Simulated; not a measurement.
System: GdAlPd, a cell derived from the structure in space group 189 by a strain and random displacements, 9 atoms in the cell.

Level of theory: PBE, all-electron LAPW, point nucleus in a development build.

k-mesh 3×2×2 Γ-centred; Fermi–Dirac smearing of 0.15 eV; starting moments Gd1 7, Gd2 7, Gd3 7 μB; no spin–orbit coupling.

```
Gd Al Pd
1.0
     0.03710    0.00633    4.15098
     7.16699   -0.02088    0.06298
    -3.60157    6.21681   -0.02218
Gd Al Pd
3 3 3
Cartesian
  -0.4625 1.4390 1.0945
  3.1882 0.3235 1.1622
  2.2399 4.0462 1.0581
  4.4163 2.5679 3.1914
  -0.2207 4.0415 3.1653
  -2.7886 5.4406 3.1060
  1.6347 1.8565 3.0912
  1.6957 6.0929 3.2649
  -1.9745 3.9811 1.0811
```

Problem. Is the cell under compression or tension, and by how much?

Solution. The pressure is 0.53 GPa, so at these settings the cell is compressed and would expand.

Problem. Which atom feels the largest force? Give all forces.

Solution. Gd3, 0.594 eV/Å.

| atom | Fx (eV/Å) | Fy (eV/Å) | Fz (eV/Å) | moment (μB) |
| --- | --- | --- | --- | --- |
| Gd1 | 0.265 | 0.016 | -0.111 | 7.00 |
| Gd2 | -0.289 | 0.367 | -0.252 | 7.00 |
| Gd3 | -0.070 | -0.520 | 0.278 | 7.00 |
| Al4 | -0.230 | -0.308 | 0.143 | 0.00 |
| Al5 | 0.054 | -0.165 | -0.021 | 0.00 |
| Al6 | 0.047 | 0.261 | 0.208 | 0.00 |
| Pd7 | 0.118 | 0.255 | 0.384 | 0.02 |
| Pd8 | -0.122 | -0.015 | -0.447 | 0.03 |
| Pd9 | 0.226 | 0.109 | -0.183 | 0.03 |
Site moments are counted near each atom and needn't add up to the net moment.

Problem. What net moment does the cell keep?

Solution. 21.53 μB per cell.

The k-mesh is coarse, so these values belong to this mesh and can lie far from the converged ones. With an open f shell the self-consistent state may not be the lowest one.
